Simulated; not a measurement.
Computed with DFT PBE, scalar-relativistic, plane waves, PAW. Settings: cutoff 420 eV, Γ-centred meshes spaced at most about 0.3 Å⁻¹, and about 0.25 Å⁻¹ or finer for metals (2π included), Gaussian smearing. No spin polarisation in the final relaxations.

All energies are static (0 K, no zero-point motion). All come from trial cells, and lower structures may exist.

Problem. Order these relaxed structures of HfBiO by energy, lowest first, with the energy over the lowest of them.
A.

```
Hf Bi O
1.0
     3.57059    0.00000    0.00000
     0.00000    3.57059    0.00000
     0.00000    0.00000   10.25300
Hf Bi O
2 2 2
Direct
  0.00000 0.50000 0.88259
  0.50000 0.00000 0.11741
  0.00000 0.50000 0.31996
  0.50000 0.00000 0.68004
  0.00000 0.00000 0.00000
  0.50000 0.50000 0.00000
```

B.

```
Hf Bi O
1.0
     3.12752    0.00000    0.00000
     0.00000    3.12752    0.00000
     0.00000    0.00000    6.09674
Hf Bi O
1 1 1
Cartesian
  1.5638 1.5638 0.0000
  1.5638 1.5638 3.0484
  0.0000 0.0000 0.0000
```

Solution. A (0 meV/atom), B (261 meV/atom). Forms: A P4/nmm; B P4/mmm. Counting O atoms around Bi and Hf (those within 1.25 times the shortest such distance or 1.15 times the sum of covalent radii, 1.27 where that leaves under three; the shortest distance is added where it exceeds 1.18 times the sum of covalent radii): A has Hf 4, Bi 4 from 3.7 Å; B has Hf 4, Bi 8 from 3.8 Å.

Weakly bound directions are ill-defined at this level, which has no dispersion term (P4/nmm), and this can change margins and order among such cells. Spin–orbit coupling, which can matter for Bi and Hf, is left out. In P4/mmm an odd number of electrons in the primitive cell allows no gap without spin; a larger cell or a magnetic state could open one. Cells relaxed within their symmetry can be saddle points. Some types were kept out of the candidates beforehand, so the set may lack a known form.

Run times: of two of the runs behind this (PBE cell relaxation; inputs of 3 to 6 atoms), the shorter needed 4.2 min of wall time and the longer 4.4 min, on one thread of Intel Xeon at 2.5 GHz (Skylake/Cascade Lake). Launch command: `dft run input.yaml --threads 1 --pin off --max-ram 2560MiB --backend cpu --events-out ev --progress --plain --runs-dir out`. The hosts were shared with other jobs. The program was a development build.
